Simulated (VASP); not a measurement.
# CoSi2 in VASP: relaxation of the atoms with PBEsol

Aim: the relaxation of the atoms of CoSi2 with PBEsol.

Program: VASP 6.6.1. These are calculated values, not measurements. Logs are shortened: lines on timing, memory, paths and dates and some standing lists are left out, and cuts for length are marked.

## 1. The slab as given

The cell holds a slab with vacuum, 6 atoms: a = 3.844 Å, b = 3.844 Å, c = 30.379 Å, α = 90.00°, β = 90.00°, γ = 120.00°.

The cell was built by a generator and needn't be a form met in nature.

## 2. Relaxation of the atoms, PBEsol

Input file INCAR:

```
SYSTEM = CoSi2
PREC = Accurate
ENCUT = 520
EDIFF = 1E-7
ISMEAR = 1
SIGMA = 0.1
LREAL = .FALSE.
LASPH = .TRUE.
NELM = 120
ALGO = Normal
ISIF = 2
LWAVE = .FALSE.
LCHARG = .FALSE.
LDIPOL = .TRUE.
IDIPOL = 3
DIPOL = 0.5 0.5 0.500
GGA = PS
IBRION = 2
NSW = 90
EDIFFG = -0.02
```

Input file KPOINTS:

```
regular mesh
0
G
  10 10 1
  0 0 0
```

Input file POSCAR:

```
CoSi2
1.0
    3.8436203400      0.0000000000      0.0000000000
   -1.9218101200      3.3286729000      0.0000000000
    0.0000000000      0.0000000000     30.3791969200
Si Co
4 2
Direct
    0.6666670000      0.3333330000      0.4262691900
    0.0000000000      1.0000000000      0.4754230600
    0.3333340000      0.6666660000      0.5245769400
    0.6666670000      0.3333330000      0.5737308100
    0.3333340000      0.6666660000      0.4508461300
    0.0000000000      1.0000000000      0.5491538700
```

Potentials or basis: VASP PAW PBE potentials, release 64 (Si, Co).

Command:

```sh
$ cat potpaw_PBE.64/Si/POTCAR potpaw_PBE.64/Co/POTCAR > POTCAR
$ mpirun -np 1 vasp_std > vasp.out
```

OUTCAR:

```text
SYSTEM = CoSi2
   PREC = Accurate
   ENCUT = 520
   EDIFF = 1E-7
   ISMEAR = 1
   LREAL = .FALSE.
   LASPH = .TRUE.
   NELM = 120
   ISIF = 2
   GGA = PS
   IBRION = 2
   NSW = 90
   EDIFFG = -0.02

 ion  position               nearest neighbor table
   1  0.667  0.333  0.426-   5 2.34   5 2.34   5 2.34   2 2.67   2 2.67   2 2.67
   2  0.000  0.000  0.475-   6 2.24   5 2.34   5 2.34   5 2.34   1 2.67   3 2.67   3 2.67   1 2.67
                             1 2.67   3 2.67
   3  0.333  0.667  0.525-   5 2.24   6 2.34   6 2.34   6 2.34   4 2.67   2 2.67   2 2.67   4 2.67
                             4 2.67   2 2.67
   4  0.667  0.333  0.574-   6 2.34   6 2.34   6 2.34   3 2.67   3 2.67   3 2.67
   5  0.333  0.667  0.451-   3 2.24   2 2.34   2 2.34   1 2.34   1 2.34   1 2.34   2 2.34
   6  0.000  0.000  0.549-   2 2.24   3 2.34   3 2.34   4 2.34   4 2.34   4 2.34   3 2.34

  LATTYP: Found a hexagonal cell.
 ALAT       =     3.8436203400
 C/A-ratio  =     7.9037975223

  Lattice vectors:

 A1 = (   3.8436203400,   0.0000000000,   0.0000000000)
 A2 = (  -1.9218101200,   3.3286729000,   0.0000000000)
 A3 = (   0.0000000000,   0.0000000000,  30.3791969200)

Analysis of symmetry for initial positions (statically):
=====================================================================
 Subroutine PRICEL returns:
 Original cell was already a primitive cell.

 Routine SETGRP: Setting up the symmetry group for a
 hexagonal supercell.

 Subroutine GETGRP returns: Found 12 space group operations
 (whereof  6 operations were pure point group operations)
 out of a pool of 24 trial point group operations.

The static configuration has the point symmetry C_3v.
 The point group associated with its full space group is D_3d.

Analysis of symmetry for dynamics (positions and initial velocities):
=====================================================================
 Subroutine PRICEL returns:
 Original cell was already a primitive cell.

 Routine SETGRP: Setting up the symmetry group for a
 hexagonal supercell.

 Subroutine GETGRP returns: Found 12 space group operations
 (whereof  6 operations were pure point group operations)
 out of a pool of 24 trial point group operations.

The dynamic configuration has the point symmetry C_3v.
 The point group associated with its full space group is D_3d.

 Subroutine INISYM returns: Found 12 space group operations
 (whereof  6 operations are pure point group operations),
 and found     1 'primitive' translations

----------------------------------------------------------------------------------------

                                     Primitive cell

  volume of cell :     388.6762

  direct lattice vectors                    reciprocal lattice vectors
     3.843620340  0.000000000  0.000000000     0.260171378  0.150210009  0.000000000
    -1.921810120  3.328672900  0.000000000     0.000000000  0.300420026  0.000000000
     0.000000000  0.000000000 30.379196920     0.000000000  0.000000000  0.032917263

  length of vectors
     3.843620340  3.843620352 30.379196920     0.300420027  0.300420026  0.032917263

  position of ions in fractional coordinates (direct lattice)
     0.666667000  0.333333000  0.426269190
     0.000000000  0.000000000  0.475423060
     0.333334000  0.666666000  0.524576940
     0.666667000  0.333333000  0.573730810
     0.333334000  0.666666000  0.450846130
     0.000000000  0.000000000  0.549153870

  ion indices of the primitive-cell ions
   primitive index   ion index
                 1           1
                 2           2
                 3           3
                 4           4
                 5           5
                 6           6

----------------------------------------------------------------------------------------

 KPOINTS: regular mesh

Automatic generation of k-mesh.
 Grid dimensions read from file:
 generate k-points for:   10   10    1

 Generating k-lattice:

  Cartesian coordinates                     Fractional coordinates (reciprocal lattice)
     0.026017138  0.015021001  0.000000000     0.100000000 -0.000000000  0.000000000
     0.000000000  0.030042003  0.000000000     0.000000000  0.100000000  0.000000000
     0.000000000  0.000000000  0.032917263     0.000000000  0.000000000  1.000000000

  Length of vectors
     0.030042003  0.030042003  0.032917263

  Shift w.r.t. Gamma in fractional coordinates (k-lattice)
     0.000000000  0.000000000  0.000000000

 Subroutine IBZKPT returns following result:
 ===========================================

 Found     14 irreducible k-points:

 Following reciprocal coordinates:
            Coordinates               Weight
  0.000000  0.000000  0.000000      1.000000
  0.100000 -0.000000  0.000000      6.000000
  0.200000 -0.000000  0.000000      6.000000
  0.300000  0.000000  0.000000      6.000000
  0.400000  0.000000  0.000000      6.000000
  0.500000 -0.000000  0.000000      3.000000
  0.100000  0.100000  0.000000      6.000000
  0.200000  0.100000  0.000000     12.000000
  0.300000  0.100000  0.000000     12.000000
  0.400000  0.100000  0.000000     12.000000
  0.200000  0.200000  0.000000      6.000000
  0.300000  0.200000  0.000000     12.000000
  0.400000  0.200000  0.000000      6.000000
  0.300000  0.300000  0.000000      6.000000
   k-points           NKPTS =     14   k-points in BZ     NKDIM =     14   number of bands    NBANDS=     21
   number of dos      NEDOS =    301   number of ions     NIONS =      6
   total plane-waves  NPLWV = 216000
   dimension x,y,z NGX =    30 NGY =   30 NGZ =  240
   dimension x,y,z NGXF=    60 NGYF=   60 NGZF=  480
   ions per type =               4   2
   NGX,Y,Z   is equivalent  to a cutoff of  12.98, 12.98, 13.13 a.u.
   NGXF,Y,Z  is equivalent  to a cutoff of  25.95, 25.95, 26.27 a.u.
 SYSTEM =  CoSi2
   PREC   = accura    normal or accurate (medium, high low for compatibility)
   ISTART =      0    job   : 0-new  1-cont  2-samecut
   ICHARG =      2    charge: 1-file 2-atom 10-const
   ISPIN  =      1    spin polarized calculation?
   LNONCOLLINEAR =      F non collinear calculations
   LSORBIT =      F    spin-orbit coupling
   LASPH  =      T    aspherical Exc in radial PAW
   ENCUT  =  520.0 eV  38.22 Ry    6.18 a.u.   7.15  7.15 56.49*2*pi/ulx,y,z
   NELM   =    120;   NELMIN=  2; NELMDL= -5     # of ELM steps
   EDIFF  = 0.1E-06   stopping-criterion for ELM
   LREAL  =      F    real-space projection
   EDIFFG = -.2E-01   stopping-criterion for IOM
   NSW    =     90    number of steps for IOM
   IBRION =      2    ionic relax: 0-MD 1-quasi-New 2-CG
   NFREE  =      1    steps in history (QN), initial steepest desc. (CG)
   ISIF   =      2    stress and relaxation
   ISYM   =      2    0-nonsym 1-usesym 2-fastsym
   POTIM  = 0.5000    time-step for ionic-motion
   TEBEG  =    0.0;   TEEND  =   0.0 temperature during run
   PSTRESS=    0.0 pullay stress
   NELECT =      34.0000    total number of electrons
   NUPDOWN=      -1.0000    fix difference up-down
   EMIN   =  10.00;   EMAX   =-10.00  energy-range for DOS
   EFERMI =   0.00;   METHOD = LEGACY
   ISMEAR =     1;   SIGMA  =   0.10  broadening in eV -4-tet -1-fermi 0-gaus
   EFERMI_NEDOS =   21; number of points for ismear=-14 and -15
   IALGO  =     38    algorithm
   IMIX   =      4    mixing-type and parameters
     AMIX     =   0.40;   BMIX     =  1.00
     AMIX_MAG =   1.60;   BMIX_MAG =  1.00
  volume/ion in A,a.u.               =      64.78       437.15
  Fermi-wavevector in a.u.,A,eV,Ry     =   0.726728  1.373317  7.185692  0.528133
  Thomas-Fermi vector in A             =   1.817774
   LORBIT       =      0    0 simple, 1 ext, 2 COOP (PROOUT), +10 PAW based schemes
   GGA     = PS    functional components
   LHFCALC =     F    Hartree Fock is set to
   AEXX    =    0.0000 exact exchange contribution
   IVDW    =     0    specifies the selected vdW correction
   LEPSILON=     F    determine dielectric tensor
   LRPA    =     F    only Hartree local field effects (RPA)
 conjugate gradient relaxation of ions
 non-spin polarized calculation
 Methfessel and Paxton  Order N= 1 SIGMA  =   0.10
  energy-cutoff  :      520.00
  volume of cell :      388.68
 maximum number of plane-waves:     10525
 NGX is ok and might be reduce to    30
   NGX = 15   NGY = 15   NGZ =113

--------------------------------------- Ionic step        1  -------------------------------------------

 number of electron      33.9999991 magnetization

 Free energy of the ion-electron system (eV)
  ---------------------------------------------------
  ext. energy  EPLUGINS =         0.00000000
  ---------------------------------------------------
  free energy    TOTEN  =       -39.17993631 eV

  energy without entropy =      -39.18138242  energy(sigma->0) =      -39.18041835

------------------------ aborting loop because EDIFF is reached ----------------------------------------

  FORCE on cell =-STRESS in cart. coord.  units (eV):
  Direction    XX          YY          ZZ          XY          YZ          ZX
  --------------------------------------------------------------------------------------
  -------------------------------------------------------------------------------------
  Total       -6.6306265     -6.6306267     -0.3055932     -0.0000001     -0.0000000      0.0000000
  in kB      -27.3323679    -27.3323686     -1.2596978     -0.0000004     -0.0000000      0.0000000
  external PRESSURE =     -18.6414781 kB  Pullay stress =       0.0000000 kB
[... 221 lines left out ...]
  FREE ENERGIE OF THE ION-ELECTRON SYSTEM (eV)
  ---------------------------------------------------
  free  energy   TOTEN  =       -39.2812034705 eV

  energy  without entropy=      -39.2799876639  energy(sigma->0) =      -39.28079820

 dipolmoment           0.000000      0.000000      0.000000 electrons x Angstroem

--------------------------------------- Ionic step        7  -------------------------------------------

 number of electron      33.9999993 magnetization

------------------------ aborting loop because EDIFF is reached ----------------------------------------

  FORCE on cell =-STRESS in cart. coord.  units (eV):
  Direction    XX          YY          ZZ          XY          YZ          ZX
  --------------------------------------------------------------------------------------
  -------------------------------------------------------------------------------------
  Total       -5.0558191     -5.0558192      0.0064229     -0.0000001     -0.0000000      0.0000000
  in kB      -20.8407917    -20.8407923      0.0264759     -0.0000003     -0.0000000      0.0000000
  external PRESSURE =     -13.8850360 kB  Pullay stress =       0.0000000 kB
[... 25 lines left out ...]
  energy  without entropy=      -39.2805729714  energy(sigma->0) =      -39.28159780

--------------------------------------- Ionic step        8  -------------------------------------------

 number of electron      33.9999993 magnetization

 dipolmoment           0.000000      0.000000     -0.000000 electrons x Angstroem

 Free energy of the ion-electron system (eV)
  ---------------------------------------------------
  ext. energy  EPLUGINS =         0.00000000
  ---------------------------------------------------
  free energy    TOTEN  =       -39.28214212 eV

  energy without entropy =      -39.28053342  energy(sigma->0) =      -39.28160589

 E-fermi :  -2.1769     XC(G=0):  -2.9504

 val. band max:       -2.2132175331   @ k =   0.4000   0.1000   0.0000
 cond. band min:      -2.1309068216   @ k =   0.2000  -0.0000   0.0000
 fundamental gap:      0.0823107116
 Fermi energy:        -2.1768518427

 k-point     1 :       0.0000    0.0000    0.0000
  band No.  band energies     occupation
      1     -14.6447      2.00000
      2     -12.5954      2.00000
      3      -8.9193      2.00000
      4      -6.0384      2.00000
      5      -6.0383      2.00000
      6      -5.8128      2.00000
[... 325 lines left out ...]
     20      -0.8672     -0.00000
     21       1.6142      0.00000

------------------------ aborting loop because EDIFF is reached ----------------------------------------

 vacuum level on the upper side and lower side of the slab       (xc-potential included)        -0.148        -0.148

  FORCE on cell =-STRESS in cart. coord.  units (eV):
  Direction    XX          YY          ZZ          XY          YZ          ZX
  --------------------------------------------------------------------------------------
  -------------------------------------------------------------------------------------
  Total       -5.0390100     -5.0390101      0.0193215     -0.0000001      0.0000000     -0.0000000
  in kB      -20.7715022    -20.7715028      0.0796461     -0.0000003      0.0000000     -0.0000000
  external PRESSURE =     -13.8211196 kB  Pullay stress =       0.0000000 kB

 VOLUME and BASIS-vectors are now :
 -----------------------------------------------------------------------------
  energy-cutoff  :      520.00
  volume of cell :      388.68
      direct lattice vectors                 reciprocal lattice vectors
     3.843620340  0.000000000  0.000000000     0.260171378  0.150210009  0.000000000
    -1.921810120  3.328672900  0.000000000     0.000000000  0.300420026  0.000000000
     0.000000000  0.000000000 30.379196920     0.000000000  0.000000000  0.032917263
[... 12 lines left out ...]
  FREE ENERGIE OF THE ION-ELECTRON SYSTEM (eV)
  ---------------------------------------------------
  free  energy   TOTEN  =       -39.2821421233 eV

  energy  without entropy=      -39.2805334176  energy(sigma->0) =      -39.28160589

 reached required accuracy - stopping structural energy minimisation

 vacuum level on the upper side and lower side of the slab         2.868         2.869
```

Wall time 14 min (1 thread of Intel Xeon Platinum 8488C (Sapphire Rapids), shared host); peak memory 0.59 GiB.

What came out:

```yaml
Free_energy: -39.2821 eV
Energy_gained_by_relaxing: 17.0 meV/atom
Ionic_steps: 8
Largest_force_after_relaxing: 0.017 eV/Å
Band_gap_on_the_k_mesh: none (metal or under the smearing width)
```

Forces in eV/Å, atoms in the order of the input:
```
Si   0.000  0.000  0.010
Si   0.000  0.000 -0.017
Si   0.000  0.000  0.017
Si   0.000  0.000 -0.010
Co   0.000  0.000 -0.017
Co   0.000  0.000  0.017
```

Step by step:
```tsv
step	energy change (eV)	largest force (eV/Å)	pressure (GPa)
1	0.0000	0.8064	-1.86
2	-0.0771	0.3315	-1.92
3	-0.0797	0.2410	-1.92
4	-0.0886	0.1869	-1.80
5	-0.1012	0.0724	-1.46
6	-0.1013	0.0731	-1.42
7	-0.1022	0.0267	-1.39
8	-0.1022	0.0172	-1.38
```

Final structure:
```
Si Co
1.0
     3.84362    0.00000    0.00000
    -1.92181    3.32867    0.00000
     0.00000    0.00000   30.37920
Si Co
4 2
Cartesian
  1.9218 1.1096 13.0580
  0.0000 0.0000 14.4282
  0.0000 2.2191 15.9510
  1.9218 1.1096 17.3212
  0.0000 2.2191 13.6782
  -1.9218 3.3287 16.7010
```

Levels at points of the mesh, in eV from the Fermi level:
| k point | band 15 | band 16 | band 17 | band 18 | band 19 | band 20 |
| --- | --- | --- | --- | --- | --- | --- |
| (0.00, 0.00, 0.00) | 0.76 | 0.76 | 2.08 | 2.34 | 2.50 | 2.50 |
| (0.50, 0.00, 0.00) | -1.31 | -1.10 | -0.82 | -0.11 | 1.23 | 1.72 |

Caveat: the PAW data sets were made with another functional, which shifts forces and pressure a little. Spin polarisation is off, so any magnetic state and its effect on volume and gap are missing.
